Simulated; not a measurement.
**NiSe2: the cell at several levels of theory**

One table from this session's results is given with a row withheld; the runs are named, their logs left out.

The runs shown are made with an electronic-structure code. PAW datasets, plane waves, zero pressure. All values are calculated for a non-magnetic cell, which may be hypothetical.

## The cell

The sheet's in-plane cell has a = 3.237 Å, b = 3.237 Å (γ = 120.0°), and its outermost atoms lie 3.16 Å apart along the normal. Near Ni stand 6 Se at 2.45 Å; near Se stand 3 Ni at 2.45 Å.

Coordinates:

```
CELL_PARAMETERS angstrom
3.23744 0.00000 0.00000
-1.61872 2.80371 0.00000
0.00000 0.00000 18.00000
ATOMIC_POSITIONS crystal
Ni 0.33333 0.66667 0.50000
Se 0.66667 0.33333 0.58780
Se 0.66667 0.33333 0.41220
```
Two periodic directions, a and b.

The first run:

input.yaml

```yaml
crystal:
  lattice:
    - [3.23744336, 0.0, 0.0]
    - [-1.61872168, 2.8037081931, 0.0]
    - [0.0, 0.0, 18.0]
  atoms:
    - { symbol: Ni, position: [0.3333333333, 0.6666666667, 0.5] }
    - { symbol: Se, position: [0.6666666667, 0.3333333333, 0.5878046756] }
    - { symbol: Se, position: [0.6666666667, 0.3333333333, 0.4121953244] }
  periodic: [true, true, false]
kpoints:
  mp_grid: { grid: [12, 12, 1] }
hamiltonian:
  xc: pbe
scf:
  occupations: { method: fermi_dirac, width: 0.02 }
relax:
  f_tol: 0.005
  cell: {}
```

Among the steps run: Relaxing with PBE; r2SCAN: cell and atoms; Relaxing with PBEsol; Relaxing with LDA; HSE06: cell and atoms.

One of the session's tables, all rows but one given; the rest of the session is left out.

| level | a (Å) | area (Å²/atom) |
| --- | --- | --- |
| PBE | 3.478 | 3.492 |
| r2SCAN | 3.538 | 3.613 |
| PBEsol | 3.406 | 3.348 |
| LDA | ? | ? |
| HSE06 | 3.587 | 3.715 |

Q: Estimate the row for LDA from the others.

The run gave: a (Å): 3.369; area (Å²/atom): 3.276. In the column «a (Å)» it is the lowest.

What this shows: From the start to the first minimum the area moved by +15.4 %. LDA gives the smallest cell and HSE06 the largest; they differ by 13.4 % in area, a mean of 6.5 % in length. LDA's area lies 6.2 % below PBE's. The meshes differ: PBE 12×12×1, r2SCAN 12×12×1, PBEsol 12×12×1, LDA 12×12×1, HSE06 6×6×1.

To keep in mind: Warnings in the runs' records: band table not solved further, slab cell height set, xc potential rough in thin density.

Wall times with 3 atoms in the input: PBEsol relaxation, 10 s; LDA relaxation, 10 s; PBE relaxation, 15 s; r2SCAN relaxation, 22 s; HSE06 relaxation, 2.8 min. They ran on one NVIDIA H100 GPU, with 2 threads of AMD EPYC 7R13 (Zen 3). Each time covers all that its run computed. The hosts were shared, and the program was a development build.
